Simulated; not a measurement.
**Energy ranking of In2Ga3N5 structures**

Method: DFT PBE, scalar-relativistic, plane waves, PAW. All cells share a 420 eV cutoff and Γ-centred k meshes spaced at most about 0.3 Å⁻¹ (about 0.25 or finer for metals, 2π included). No spin polarisation.

Energies over the elements count from the elements' standard structures at the same level (N₂ as a molecule), with no fitted energy shifts.

Temperature and zero-point effects are left out. The comparison covers the computed candidates alone. Kohn–Sham gaps at this level usually fall short of measured ones. The zero gap of I4/mmm at 11.2 Å³/atom may come from the functional, which often closes small gaps.

Invented guesses were relaxed alike, and ends that match in structure were merged. ΔE counts from the first row. Coordination counts N atoms around Ga and In (those within 1.25 times the shortest such distance or 1.15 times the sum of covalent radii, 1.27 where that leaves under three; a plus sign parts nearer from farther groups; a slash parts the counts of unlike sites). The ends were matched against large subsets of the Crystallography Open Database and the Materials Project, so a missing match doesn't prove that a structure is unreported.

```
#                          reached from  type and space group  atoms  Å³/atom      coordination  ΔE (meV/atom)  gap on mesh (eV)  in databases
1  In and Ga ordered on rock salt sites        R-3m (No. 166)     10     11.0        In 6, Ga 6              0              0.35      no match
2  In and Ga ordered on rock salt sites      I4/mmm (No. 139)     10     11.2  In 5+1, Ga 2+4/6              3              0.37      no match
3  In and Ga ordered on rock salt sites      I4/mmm (No. 139)     10     11.2    In 6, Ga 1+5/6             36              0.00      no match
```

The lowest: Space group R-3m (No. 166), trigonal, a = 3.144 Å, c = 38.691 Å. In has 6 N at 2.31 Å; around Ga on a site of symmetry 3m lie 6 N at 2.17–2.19 Å; Ga on a site of symmetry -3m is surrounded by 6 N at 2.17 Å; N on a site of symmetry -3m is surrounded by 6 Ga at 2.19 Å; N on a site of symmetry 3m has 3 Ga at 2.17 Å and 3 In at 2.31 Å; 1 more site not described. Its energy over the elements is +0.211 eV/atom. It can't be a ground state, since the elements alone are lower. An observed structure of this formula, if there is one, may be missing.

```yaml
crystal:
  lattice:
    - [1.57179, 0.90747, 12.89716]
    - [-1.57179, 0.90747, 12.89716]
    - [0.00000, -1.81494, 12.89716]
  atoms:
    - { symbol: In, position: [0.90093, 0.90093, 0.90093] }
    - { symbol: In, position: [0.09907, 0.09907, 0.09907] }
    - { symbol: Ga, position: [0.30185, 0.30185, 0.30185] }
    - { symbol: Ga, position: [0.50000, 0.50000, 0.50000] }
    - { symbol: Ga, position: [0.69815, 0.69815, 0.69815] }
    - { symbol: N, position: [0.00000, 0.00000, 0.00000] }
    - { symbol: N, position: [0.60466, 0.60466, 0.60466] }
    - { symbol: N, position: [0.19723, 0.19723, 0.19723] }
    - { symbol: N, position: [0.80277, 0.80277, 0.80277] }
    - { symbol: N, position: [0.39534, 0.39534, 0.39534] }
```

The second: Space group I4/mmm (No. 139), tetragonal, a = 3.184 Å, c = 22.110 Å. Around In lie 5 N at 2.25–2.27 Å and 1 N at 2.52 Å; Ga on a site of symmetry 4mm is surrounded by 1 N at 2.03 Å and 5 N at 2.21–2.25 Å; Ga on a site of symmetry 4/mmm is surrounded by 2 N at 2.02 Å and 4 N at 2.25 Å; N on a site of symmetry 4mm is surrounded by 1 Ga at 2.02 Å, 4 Ga at 2.25 Å and 1 In at 2.27 Å; 2 more sites not described. Counting N atoms around Ga and In, the first has In 6, Ga 6 and the second has In 5+1, Ga 2+4/6. Cells relaxed within their symmetry can be saddle points. Some types were kept out of the candidates beforehand, so the set may lack a known form.
